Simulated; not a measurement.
# WS2: one candidate of a structure search, part 2 of 2

Aim: relax a trial structure of WS2 and see where it ends.

DFT PBE, scalar-relativistic, plane waves, PAW. Earlier steps stand in the parts before.

### Step 6. Results

What follows sums up all 2 parts. Changes of volume or cell count from the first structure of part 1.

| quantity | value |
| --- | --- |
| symmetry at the end (tolerance 0.05 Å) | space group Fm-3m (No. 225) |
| conventional cell | a = 5.939 Å, b = 5.939 Å, c = 5.939 Å, α = 90.00°, β = 90.00°, γ = 90.00° |
| volume | 17.46 Å³/atom |
| energy over the elements | -0.03 eV/atom |
| gap on the mesh | none (metal) |
| total moment | 1.88 μB/cell |

What this shows: The space group Fm-3m (No. 225) is kept, and the volume per atom shrinks by 0.7 % from the first guess. The formation energy of this structure is too near zero to say whether it is bound against the elements. No finished test with a distortion of lower symmetry is shown, so the end may be a saddle point. The runs treat W without spin-orbit coupling. Other magnetic orders were not searched.

Wall time of the runs with 3 atoms in the input, where recorded: PBE single point (2 runs), 0.98 to 2.5 s each; PBE cell relaxation, 43 s. They ran on one thread of Arm Neoverse V2. Each time covers all that its run computed. The hosts were shared, so the times are rough. The program was a development build.
